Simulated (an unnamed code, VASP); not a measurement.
# Two plane-wave programs on Ni

```xyz
3
Lattice="4.0321 0.0000 0.0000 -2.0160 3.4919 0.0000 0.0000 0.0000 2.4270" Properties=species:S:1:pos:R:3 pbc="T T T"
Ni   -2.0160    3.4919    0.0000
Ni    0.0000    2.3279    1.2135
Ni    2.0160    1.1640    1.2135
```

Alike in both runs: functional RPBE; k mesh 9 × 9 × 13; occupations fermi-dirac, width 0.1 eV; no spin polarisation.

The unnamed code relaxed the structure, and its values are those at the end. VASP's run is a single point on that final structure, the one shown.

|  | VASP | unnamed code |
| --- | --- | --- |
| version | VASP 6.6.1 | unnamed code |
| potentials or method | VASP PAW PBE potentials, release 64 (Ni) | plane waves (420 eV) with PAW, scalar-relativistic |
| plane-wave cutoff (eV) | 520 | 420 |
| valence electrons in the cell | 30 | 54 |

|  | VASP | unnamed code | unnamed code less VASP |
| --- | --- | --- | --- |
| pressure (GPa) | 0.2 | 0.0 | -0.24 |

The two sets of potentials don't hold the same shells in valence.

Caveats: the PAW data sets were made with another functional, which shifts forces and pressure a little (VASP); the run has no spin polarisation. Spin polarisation is off, so any magnetic state and its effect on volume and gap are missing.
